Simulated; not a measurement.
**O: forces and stress of a distorted cell**

Cell: elemental O built from the bcc lattice (two-atom cell) and then distorted.

LAPW, all electrons; functional PBE; scalar relativity, no spin–orbit coupling, point nucleus. Sampling: 3×3×3 Γ-centred mesh with 0.15 eV Fermi–Dirac smearing (a coarse mesh, not converged over the zone). For a metal, stress, forces and moments on so few k-points can be far from the converged ones. The run is spin-unpolarised. Atoms are numbered as listed.

```
CELL_PARAMETERS angstrom
2.54113 0.00423 -0.06921
0.00423 2.40064 0.05939
-0.06921 0.05939 2.61467
ATOMIC_POSITIONS crystal
O 0.35685 0.81591 0.21710
O 0.80504 0.34120 0.64858
```

Forces (eV/Å): O1 (1.672, -0.669, 2.008); O2 (-1.672, 0.669, -2.008).

Stress tensor (GPa, compression positive):
```
  2.16   2.16 -16.82
  2.16  -2.84   7.76
-16.82   7.76   2.51
```

The all-electron free energy E − TS (its zero hangs on the relativistic scheme and nucleus) is -4086.934 eV, the pressure is 0.61 GPa and the largest force is 2.698 eV/Å.

All-electron DFT: O

Cell: O placed on the sites of the ReO3 structure (one element), then sheared and rattled.

Method as above, mesh 2×2×2 with shift 0.5, 0.5, 0.5. The run is spin-unpolarised.

```
CELL_PARAMETERS angstrom
3.32213 -0.07298 -0.10381
-0.07298 3.40232 0.01149
-0.10381 0.01149 3.34293
ATOMIC_POSITIONS crystal
O 0.80749 0.99741 0.58480
O 0.25181 0.93842 0.52850
O 0.81873 0.47758 0.58090
O 0.76288 0.93082 0.06760
```

Q: Predict the output of the run.

A: 
| atom | Fx (eV/Å) | Fy (eV/Å) | Fz (eV/Å) |
| --- | --- | --- | --- |
| O1 | 1.792 | 1.857 | 0.856 |
| O2 | -0.666 | 0.477 | 0.338 |
| O3 | -0.580 | -2.655 | 0.001 |
| O4 | -0.546 | 0.320 | -1.195 |

Stress tensor (GPa, compression positive):
```
19.18 -3.63 -6.40
-3.63 11.55  1.36
-6.40  1.36 15.19
```

The all-electron free energy E − TS (its zero hangs on the relativistic scheme and nucleus) is -8176.101 eV and the pressure is 15.31 GPa. The largest force is 2.719 eV/Å.

O, all-electron reference calculation

Cell: O placed on the sites of the ideal β-cristobalite structure (one element), then sheared and rattled.

Method as above, mesh 2×2×2 with shift 0.5, 0.5, 0.5. The run is spin-unpolarised.

Lattice vectors (Å):
```
-4.0812 -0.1731  3.7193
 0.0209  3.6790  3.5671
-4.0624  3.8123 -0.1542
```

| atom | x | y | z (fractional) |
| --- | --- | --- | --- |
| O1 | 0.5473 | 0.5344 | 0.1401 |
| O2 | 0.8488 | 0.7588 | 0.3492 |
| O3 | 0.6722 | 0.6371 | 0.2637 |
| O4 | 0.1988 | 0.6289 | 0.2725 |
| O5 | 0.7123 | 0.1432 | 0.2387 |
| O6 | 0.6787 | 0.6173 | 0.7744 |

Q: What forces and pressure does this calculation give?

A: 
```tsv
atom	Fx (eV/Å)	Fy (eV/Å)	Fz (eV/Å)
O1	1.311	-1.168	2.403
O2	0.322	0.999	2.101
O3	0.530	-0.168	-1.106
O4	0.659	1.155	-1.138
O5	-1.744	-1.786	-1.287
O6	-1.078	0.968	-0.973
```

Stress xx yy zz yz xz xy in GPa, positive in compression: -2.66 -1.92 -0.24 1.58 -2.45 0.75.

The all-electron E − TS, for this scheme is -12265.398 eV, the pressure is -1.60 GPa and the largest force is 2.976 eV/Å.

## Single point on O

System: O placed on the sites of the ideal β-cristobalite structure (one element), then sheared and rattled, expanded.

Method as above, mesh 2×2×2 with shift 0.5, 0.5, 0.5. The run is spin-unpolarised.

```xyz
6
Lattice="-4.3263 0.0489 4.0679 -0.1430 4.1253 3.9739 -4.3022 4.1952 0.0730" Properties=species:S:1:pos:R:3 pbc="T T T"
O    -5.9062    4.7225    6.9177
O    -8.0911    6.8327    8.9492
O    -6.9986    5.7737    7.9379
O    -9.1621    5.8047    9.9661
O    -7.0907    7.8710    9.9391
O    -9.1264    7.8696    7.9510
```

Forces (eV/Å): O1 (-0.163, -0.053, -0.133); O2 (-0.281, -0.256, -0.277); O3 (-0.101, 0.038, -0.008); O4 (0.095, 0.067, -0.051); O5 (0.249, 0.341, 0.293); O6 (0.201, -0.136, 0.176).

Stress tensor (GPa, compression positive):
```
-7.97  0.44  0.67
 0.44 -7.51  0.26
 0.67  0.26 -6.83
```

```json
{"All-electron free energy E − TS (its zero hangs on the relativistic scheme and nucleus)": "-12264.556 eV", "Pressure": "-7.44 GPa", "Largest force": "0.514 eV/Å"}
```
